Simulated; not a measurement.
Level of theory: DFT PBE, scalar-relativistic, plane waves, PAW, and for the lanthanide a 4f-in-core norm-conserving potential. Cutoff 660 eV, Γ-centred meshes of about 0.25 Å⁻¹ or finer for metals and 0.3 Å⁻¹ for insulators (2π included), Gaussian smearing. No spin polarisation.

All energies are static (0 K, no zero-point motion).

Two forms of PrW2I2 were relaxed alike.

A.

```yaml
crystal:
  lattice:
    - [2.17090, 1.25337, 10.07608]
    - [-2.17090, 1.25337, 10.07608]
    - [0.00000, -2.50674, 10.07608]
  atoms:
    - { symbol: Pr, position: [0.00697, 0.00697, 0.00697] }
    - { symbol: W, position: [0.74936, 0.74936, 0.74936] }
    - { symbol: W, position: [0.41382, 0.41382, 0.41382] }
    - { symbol: I, position: [0.14264, 0.14264, 0.14264] }
    - { symbol: I, position: [0.60215, 0.60215, 0.60215] }
```

B.

```yaml
crystal:
  lattice:
    - [-1.82053, 1.82053, 12.64666]
    - [1.82053, -1.82053, 12.64666]
    - [1.82053, 1.82053, -12.64666]
  atoms:
    - { symbol: Pr, position: [0.00000, 0.00000, 0.00000] }
    - { symbol: W, position: [0.75000, 0.25000, 0.50000] }
    - { symbol: W, position: [0.25000, 0.75000, 0.50000] }
    - { symbol: I, position: [0.42110, 0.42110, 0.00000] }
    - { symbol: I, position: [0.57890, 0.57890, 0.00000] }
```

Task: Which is lower in energy, and by how much?

Result: A is lower, by 0.42 eV/atom. A has space group R3m (No. 160), 32.9 Å³/atom and no gap on its mesh; B has space group I4/mmm (No. 139), 33.5 Å³/atom and no gap. Counting I atoms around Pr and W (those within 1.25 times the shortest such distance or 1.15 times the sum of covalent radii, 1.27 where that leaves under three; a plus sign parts nearer from farther groups; the shortest distance is added where it exceeds 1.18 times the sum of covalent radii), A has Pr 3+1, W 3 and B has Pr 8, W 4 from 4.7 Å. Even the lower one lies +0.13 eV/atom against the reference forms of the elements (uncorrected), so neither is stable at this level. In A, around Pr lie 3 I at 3.31 Å, 6 W at 3.35–3.39 Å, 1 I at 4.10 Å and 6 Pr at 4.34 Å; W on its first site is surrounded by 3 W at 2.51 Å, 3 I at 3.09 Å and 3 Pr at 3.39 Å; I on its first site is surrounded by 6 W at 3.09–3.13 Å and 1 Pr at 4.10 Å; 2 more sites not described. In B, Pr has 8 I at 3.26 Å and 4 Pr at 3.64 Å; W has 4 W at 2.57 Å; I is surrounded by 4 Pr at 3.26 Å, 4 I at 3.64 Å and 1 I at 3.99 Å. Both come from trial cells of a structure search.

Weakly bound directions are ill-defined at this level, which has no dispersion term (R3m, I4/mmm), and this can change margins and order among such cells. Spin–orbit coupling, which can matter for I and W, is left out. In R3m, I4/mmm an odd number of valence electrons (the lanthanide is held trivalent, its 4f shell in the core) allows no gap without spin; another valence of the lanthanide, a larger cell or a magnetic state could open one. Cells relaxed within their symmetry can be saddle points.

The lanthanide is trivalent by construction, without f bands, f moments or other valences.

Run times: of two of the runs behind this (PBE cell relaxation; inputs of 5 atoms), the shorter took 3.5 min of wall time and the longer 13 min, on 1 to 4 threads of Intel Xeon Platinum 8259CL (Skylake/Cascade Lake). Launch command of the longer: `dft run input.yaml --threads 1 --pin off --max-ram 2816MiB --backend cpu --events-out ev --progress --plain --runs-dir out`. The hosts were shared, so the times are rough. The program was a development build.
